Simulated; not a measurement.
Ba2YCu4O8, a strained cell with displaced atoms

```yaml
crystal:
  lattice:
    - [-3.92667, 0.05431, -0.02839]
    - [0.05474, -3.95622, -0.01222]
    - [0.07323, 2.02109, 14.01641]
  atoms:
    - { symbol: O, position: [0.97045, 0.13415, 0.28795] }
    - { symbol: O, position: [0.99504, 0.84959, 0.71181] }
    - { symbol: O, position: [0.99094, 0.74288, 0.43799] }
    - { symbol: O, position: [0.02077, 0.26044, 0.56546] }
    - { symbol: Y, position: [0.49409, 0.49545, 0.99639] }
    - { symbol: Cu, position: [0.01625, 0.07108, 0.12291] }
    - { symbol: Cu, position: [0.01293, 0.95239, 0.87420] }
    - { symbol: O, position: [0.48162, 0.02936, 0.10231] }
    - { symbol: O, position: [0.50463, 0.94177, 0.89458] }
    - { symbol: Ba, position: [0.49142, 0.61362, 0.27065] }
    - { symbol: Ba, position: [0.48340, 0.35319, 0.73801] }
    - { symbol: O, position: [0.99725, 0.57173, 0.10373] }
    - { symbol: O, position: [0.00474, 0.48699, 0.89419] }
    - { symbol: Cu, position: [0.00749, 0.20805, 0.42717] }
    - { symbol: Cu, position: [0.00969, 0.80096, 0.58106] }
```

Level: PBE, with U_eff = 5.78 eV on Cu d, U_eff = 3.31 eV on O p (all-electron-ortho-atomic projectors), collinear spin; 420 eV; 5×5×2 (shifted by 0.5, 0.5, 0.5 steps) mesh; fermi-dirac occupations (width 0.1 eV); the program, fixed geometry.

Magnetic state (reached from a saved solution, and it need not be the lowest): Cu6 up, Cu7 up, Cu14 down, Cu15 down.

Question: Which atom feels the largest force, and which way?

Answer: The largest is on Cu15: 1.71 eV/Å, components (0.21, 1.14, -1.26). It makes 135° with the line to a nearest neighbour, O2 at 1.84 Å, pointing away from it.

Question: Is there a gap?

Answer: It is a metal, with about 1.6 states/eV a cell as the mean within 0.25 eV of the Fermi level, mostly O p (77 %) and Cu d (18 %).

Question: Give the spin moments.

Answer: Cu6 +0.61, Cu7 +0.66, Cu14 -0.51, Cu15 -0.51 μB of spin moment in small spheres round the atoms, which read low; net size 0.58 μB a cell.

Question: What does the stress say?

Answer: The pressure is -3.8 GPa (compression positive), so with the atoms held at these fractions the cell would first shrink; the forces are large, so a full relaxation may end otherwise. The principal stresses -5.7, -4.7, -1.0 GPa differ, so its shape would change too.

Origin: a strained cell with displaced atoms, so it need not be a known compound. Caveats: the k mesh is coarse if the cell is a metal; atoms or cell far from equilibrium.

Run time: the run behind this (15 atoms in its input) needed 1.7 min of wall time on 2 threads of Intel Xeon Platinum 8488C (Sapphire Rapids), with a peak memory of 1.3 GiB. The command was `dft run input.yaml --threads 2 --pin off --max-ram 5120MiB --backend cpu --events-out ev --progress --plain --runs-dir out`. The host was shared, so the time is rough. The program was a development build.
